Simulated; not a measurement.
The calculation used an electronic-structure code, DFT PBE, scalar-relativistic, plane waves, PAW. All cells share a 420 eV cutoff and Γ-centred k meshes spaced at most about 0.3 Å⁻¹ (about 0.25 or finer for metals, 2π included). No spin polarisation.

These are static total energies at zero pressure.

Problem. Which of these relaxed structures of Zn2O is the lowest in energy?
A.

```cif
data_structure
_symmetry_space_group_name_H-M 'I4_1/amd:1'
_symmetry_Int_Tables_number 141
_cell_length_a 2.7549
_cell_length_b 2.7549
_cell_length_c 19.2255
_cell_angle_alpha 90.000
_cell_angle_beta 90.000
_cell_angle_gamma 90.000
_cell_volume 145.91
loop_
_atom_site_label
_atom_site_type_symbol
_atom_site_symmetry_multiplicity
_atom_site_Wyckoff_symbol
_atom_site_fract_x
_atom_site_fract_y
_atom_site_fract_z
_atom_site_occupancy
Zn1 Zn 8 e 0.00000 0.00000 0.43163 1
O1 O 4 a 0.00000 0.00000 0.00000 1
```

B.

```cif
data_structure
_symmetry_space_group_name_H-M 'R-3m:H'
_symmetry_Int_Tables_number 166
_cell_length_a 3.0913
_cell_length_b 3.0913
_cell_length_c 14.6820
_cell_angle_alpha 90.000
_cell_angle_beta 90.000
_cell_angle_gamma 120.000
_cell_volume 121.51
loop_
_atom_site_label
_atom_site_type_symbol
_atom_site_symmetry_multiplicity
_atom_site_Wyckoff_symbol
_atom_site_fract_x
_atom_site_fract_y
_atom_site_fract_z
_atom_site_occupancy
Zn1 Zn 6 c 0.66667 0.33333 0.91378 1
O1 O 3 a 0.00000 0.00000 0.00000 1
```

C.

```cif
data_structure
_symmetry_space_group_name_H-M 'P-3m1'
_symmetry_Int_Tables_number 164
_cell_length_a 3.0215
_cell_length_b 3.0215
_cell_length_c 4.6265
_cell_angle_alpha 90.000
_cell_angle_beta 90.000
_cell_angle_gamma 120.000
_cell_volume 36.58
loop_
_atom_site_label
_atom_site_type_symbol
_atom_site_symmetry_multiplicity
_atom_site_Wyckoff_symbol
_atom_site_fract_x
_atom_site_fract_y
_atom_site_fract_z
_atom_site_occupancy
Zn1 Zn 2 d 0.66667 0.33333 0.71783 1
O1 O 1 a 0.00000 0.00000 0.00000 1
```

D.

```cif
data_structure
_symmetry_space_group_name_H-M 'P3m1'
_symmetry_Int_Tables_number 156
_cell_length_a 3.1692
_cell_length_b 3.1692
_cell_length_c 9.5705
_cell_angle_alpha 90.000
_cell_angle_beta 90.000
_cell_angle_gamma 120.000
_cell_volume 83.25
loop_
_atom_site_label
_atom_site_type_symbol
_atom_site_symmetry_multiplicity
_atom_site_Wyckoff_symbol
_atom_site_fract_x
_atom_site_fract_y
_atom_site_fract_z
_atom_site_occupancy
Zn1 Zn 1 b 0.33333 0.66667 0.27328 1
Zn2 Zn 1 c 0.66667 0.33333 0.56788 1
Zn3 Zn 1 a 0.00000 0.00000 0.98741 1
Zn4 Zn 1 b 0.33333 0.66667 0.79113 1
O1 O 1 a 0.00000 0.00000 0.19188 1
O2 O 1 b 0.33333 0.66667 0.47742 1
```

Solution. D. The next of these, C, lies 75 meV/atom higher. Forms: D P3m1; C anti-cadmium iodide type, P-3m1; B R-3m; A I4_1/amd. Counting O atoms around Zn (those within 1.25 times the shortest such distance or 1.15 times the sum of covalent radii, 1.27 where that leaves under three; the shortest distance is added where it exceeds 1.18 times the sum of covalent radii; a slash parts the counts of unlike sites): D has Zn 1/1 from 3.0 Å/3/4; C has Zn 3; B has Zn 3; A has Zn 4 from 2.3 Å. All come from invented guesses.

Cells relaxed within their symmetry can be saddle points. Some types were kept out of the candidates beforehand, so the set may lack a known form.
